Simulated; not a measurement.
The calculation used DFT PBE, scalar-relativistic, plane waves, PAW. Cutoff 420 eV, Γ-centred meshes of about 0.25 Å⁻¹ or finer for metals and 0.3 Å⁻¹ for insulators (2π included), Gaussian smearing. No spin polarisation.

This relaxed TeMo₂ cell comes from a structure search over trial cells.

```xyz
6
Lattice="4.1874 0.0000 0.0000 0.0000 4.1874 0.0000 0.0000 0.0000 6.7458" Properties=species:S:1:pos:R:3 pbc="T T T"
Te    0.0000    2.0937    4.5353
Te    2.0937    0.0000    2.2105
Mo    0.0000    0.0000    0.0000
Mo    2.0937    2.0937    0.0000
Mo    0.0000    2.0937    1.5779
Mo    2.0937    0.0000    5.1679
```

Wave vectors count in units of this cell's reciprocal vectors.

Problem. Is this structure dynamically stable, and if not, what does it turn into?

Solution. No. The phonons on a 2×2×1 q mesh of the computed 6-atom cell go imaginary, to 41i cm⁻¹ at q = (0.00, 0.00, 0.00). (Phonon run: 8×8×6 k mesh, Gaussian smearing of 0.10 eV.) With atoms moved at random and symmetry off, it falls by 12 meV/atom into Pmn2_1 (No. 31). Conventional cell: a = 4.303 Å, b = 6.798 Å, c = 4.067 Å. Around Te lie 9 Mo at 2.86–3.18 Å; Mo on its first site has 1 Mo at 2.47 Å, 2 Mo at 2.63 Å, 5 Mo at 2.84–2.97 Å, 1 Te at 2.86 Å and 3 Te at 3.04–3.18 Å; Mo on its second site is surrounded by 1 Mo at 2.47 Å, 2 Mo at 2.63 Å, 1 Mo at 2.84 Å and 5 Te at 2.96–3.10 Å.

```cif
data_structure
_symmetry_space_group_name_H-M 'P 1'
_symmetry_Int_Tables_number 1
_cell_length_a 4.3031
_cell_length_b 6.7984
_cell_length_c 4.0668
_cell_angle_alpha 90.000
_cell_angle_beta 90.000
_cell_angle_gamma 90.000
_cell_volume 118.97
loop_
_atom_site_label
_atom_site_type_symbol
_atom_site_fract_x
_atom_site_fract_y
_atom_site_fract_z
_atom_site_occupancy
Te1 Te 0.00000 0.17104 0.00276 1
Te2 Te 0.50000 0.82896 0.50276 1
Mo1 Mo 0.50000 0.51477 0.96927 1
Mo2 Mo 0.00000 0.48523 0.46927 1
Mo3 Mo 0.00000 0.73563 0.02793 1
Mo4 Mo 0.50000 0.26437 0.52793 1
```

These runs have no spin–orbit coupling, which can matter for Te. Phonons of metals hang on the k mesh and the smearing.

Wall times, where recorded: PBE cell relaxation (2 runs, 6 atoms), 64 s to 2.4 min each on 1 to 4 threads; PBE phonon run, 8.6 min on 3 threads. They ran on Arm Neoverse V1. Launch command of the longest: `dft run input.yaml --threads 3 --pin off --max-ram 7680MiB --backend cpu --events-out ev --progress --plain --runs-dir out`. Each time covers all that its run computed. The hosts were shared, and the program was a development build.
